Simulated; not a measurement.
From the elastic tensor of TmH2 to moduli and sound speeds

These are results of an electronic-structure code, DFT PBE, scalar-relativistic, plane waves, PAW, and for the lanthanide a 4f-in-core norm-conserving potential, not measurements. Plane waves to 690 eV; Γ-centred k mesh 16×16×16; Fermi-Dirac smearing of 0.15 eV. No spin polarisation.

Space group Fm-3m (No. 225), cubic, a = 5.074 Å. Tm is surrounded by 8 H at 2.20 Å; around H lie 4 Tm at 2.20 Å and 6 H at 2.54 Å.

The cell has the fluorite type, in a space group that the Crystallography Open Database lists for this formula; it was reached from a generator's guess. In a metal, frequencies and elastic constants depend on the k mesh and the smearing, soft modes and shear constants most.

Relaxed-ion constants (GPa, on the Cartesian axes of the calculation):
C11 = 139.9, C12 = 63.0, C13 = 63.0, C22 = 139.9, C23 = 63.0, C33 = 139.9, C44 = 74.5, C55 = 74.5, C66 = 74.5 GPa; the others vanish.

Density 8.690 g/cm³; 3 atoms in 32.67 Å³.

With S = C⁻¹: B_V = (C11+C22+C33+2(C12+C13+C23))/9, G_V = (C11+C22+C33−C12−C13−C23+3(C44+C55+C66))/15, 1/B_R = S11+S22+S33+2(S12+S13+S23), 15/G_R = 4(S11+S22+S33−S12−S13−S23)+3(S44+S55+S66); Hill is their mean. Then v_l = √((B+4G/3)/ρ), v_t = √(G/ρ), v_m = [(2/v_t³+1/v_l³)/3]^(−1/3) and Θ = (ħ/k_B)·v_m·(6π²n/V)^(1/3) for n atoms in the volume V; E = 9BG/(3B+G), ν = (3B−2G)/(2(3B+G)) and A^U = 5G_V/G_R + B_V/B_R − 6.

```json
{
  "Bulk modulus, Voigt / Reuss / Hill": "88.6 / 88.6 / 88.6 GPa",
  "Shear modulus, Voigt / Reuss / Hill": "60.0 / 54.1 / 57.1 GPa",
  "Young's modulus": "141 GPa",
  "Poisson ratio": "0.235",
  "Pugh ratio B/G": "1.55 (under 1.75, the rule of thumb for brittle)",
  "Universal anisotropy index": "0.55",
  "Longitudinal and transverse sound speeds": "4354 and 2563 m/s",
  "Debye temperature from the mean sound speed": "382 K"
}
```

The lanthanide is trivalent by construction, without f bands, f moments or other valences.

Cost: the PBE elastic-constant run behind this (3 atoms in its input) took 3.5 min of wall time on one thread of Arm Neoverse V1, with a peak memory of 0.71 GiB. Launch command: `dft run input.yaml --threads 1 --pin off --max-ram 2560MiB --backend cpu --events-out ev --progress --plain --runs-dir out`. The host was shared, so the time is rough. The program was a development build.
